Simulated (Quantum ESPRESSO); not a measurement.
CuF, 2 atoms in the cell. The cell holds a sheet with vacuum, 2 atoms: a = 3.477 Å, b = 3.477 Å, c = 23.800 Å, α = 90.00°, β = 90.00°, γ = 120.00°. The cell was built by a generator and needn't be a form met in nature.

* Program: Quantum ESPRESSO 7.5
* Task: work function
* Functional: PBE
* Potentials or basis: unnamed-code NC SR PBE
* Cutoff: 1320 eV
* Density cutoff: 5279 eV
* k mesh: 9 × 9 × 1
* Occupations: fermi-dirac, width 0.05 eV
* Spin: no spin polarisation
* Boundary across the vacuum: none
* Mixing mode: local-TF
* Mixing beta: 0.3
* Most SCF iterations: 150
* SCF threshold: 2e-09 Ry

Potentials or basis: unnamed-code NC SR PBE.

Command:

```console
$ OMP_NUM_THREADS=1 pw.x -in pw.in > pw.out
$ OMP_NUM_THREADS=1 pp.x -in pp_density.in > pp_density.out
$ OMP_NUM_THREADS=1 pp.x -in pp_potential.in > pp_potential.out
$ OMP_NUM_THREADS=1 pp.x -in pp_elf.in > pp_elf.out
```

Hardware: 1 thread of Arm Neoverse V2 (shared host).

Question: How long does it take, and how much memory?

Answer: It took 7.4 min on 1 thread of Arm Neoverse V2 (shared host), peak memory 0.54 GiB. Counts: scf iterations 17, k pools 1, bands 20, k points 25, g dense 217259.
